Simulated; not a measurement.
Computed with an electronic-structure code, DFT PBE, scalar-relativistic, plane waves, PAW. All cells share a 420 eV cutoff and Γ-centred k meshes spaced at most about 0.3 Å⁻¹ (about 0.25 or finer for metals, 2π included). No spin polarisation.

Each guess is relaxed in cell and atoms at zero pressure, on a coarse mesh first where it starts far from rest and then on a converged one. The steps can't lower the symmetry of the start, but it can rise. Energies are static (0 K, no zero-point motion).

Two unrelaxed guesses for Ba3SiS:

A.

```
Ba Si S
1.0
     5.50659    0.00000    0.00000
     0.00000    5.50659    0.00000
     0.00000    0.00000    5.50659
Ba Si S
3 1 1
Direct
  0.50000 0.00000 0.50000
  0.00000 0.50000 0.50000
  0.50000 0.50000 0.00000
  0.50000 0.50000 0.50000
  0.00000 0.00000 0.00000
```

B.

```
Ba Si S
1.0
     5.50437    0.00000    0.00000
     0.00000    5.50437    0.00000
     0.00000    0.00000    5.50437
Ba Si S
3 1 1
Direct
  0.50000 0.50000 0.00000
  0.50000 0.00000 0.50000
  0.00000 0.50000 0.50000
  0.00000 0.00000 0.00000
  0.50000 0.50000 0.50000
```

**Question.** Do they relax into the same structure? If not, which is lower?

**Answer.** No. B ends lower, by 0.34 eV/atom. A: Pm-3m at 33.4 Å³/atom → Pm-3m (antiperovskite type) at 47.7 Å³/atom; B: Pm-3m at 33.4 Å³/atom → Pm-3m (antiperovskite type) at 41.9 Å³/atom. Counting S or Si atoms around Ba (for each partner element, those within 1.25 times its shortest distance or 1.15 times the sum of covalent radii, where it is the nearest in units of that sum or under 1.3; a plus sign parts groups by distance over the sum of covalent radii), the end of A has Ba 2 and the end of B has Ba 2+4. End of A. Conventional cell: a = 6.200 Å. Ba has 2 Si at 3.10 Å, 4 S at 4.38 Å and 8 Ba at 4.38 Å; Si has 6 Ba at 3.10 Å; S is surrounded by 12 Ba at 4.38 Å. End of B. Conventional cell: a = 5.941 Å. Around Ba lie 2 S at 2.97 Å, 4 Si at 4.20 Å and 8 Ba at 4.20 Å; Si is surrounded by 12 Ba at 4.20 Å; around S lie 6 Ba at 2.97 Å.

Ends held by symmetry can be saddle points. A magnetic state wasn't ruled out in cells without spin, among them Pm-3m at 47.7 Å³/atom.
